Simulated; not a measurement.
# Structure optimisation: lutetium, beta-Sn type

The calculation used DFT, PBE, plane waves (420 eV) with PAW, scalar-relativistic.

k-point mesh 11×11×7, Fermi-Dirac smearing 0.1 eV, no spin polarisation. Cell and atoms relax.

Starting structure:

```xyz
2
Lattice="-3.0496 3.0496 1.6651 3.0496 -3.0496 1.6651 3.0496 3.0496 -1.6651" Properties=species:S:1:pos:R:3 pbc="T T T"
Lu    0.0000    0.0000    0.0000
Lu    0.0000    3.0496    0.8325
```

Problem. What cell does the relaxation end in?

Solution. I4_1/amd with a = 6.113 Å, c = 3.262 Å (c/a = 0.534); 30.47 Å³ per atom against 30.97 at the start (-1.6 %).

Problem. How much energy does the relaxation gain?

Solution. 4.0 meV per atom.

Path of the relaxation (the plane waves are chosen anew near the end, which can shift the energy a little):

```tsv
step	E − E(final) (meV/atom)	V (Å³/atom)	P (GPa)	max force (eV/Å)
0	4.01	30.971	-0.69	0.000
1	-0.10	30.414	0.07	0.001
2	-0.11	30.473	0.01	0.000
3	0.00	30.473	0.00	0.000
```

The k-point mesh keeps fewer symmetry operations than the starting structure has, so the cell can leave it.

Time and hardware: the PBE relaxation behind this (2 atoms in its input) took 2.6 min (wall time) on one thread of Intel Xeon Platinum 8259CL (Skylake/Cascade Lake). The host was shared, so the time is rough. The program was a development build.
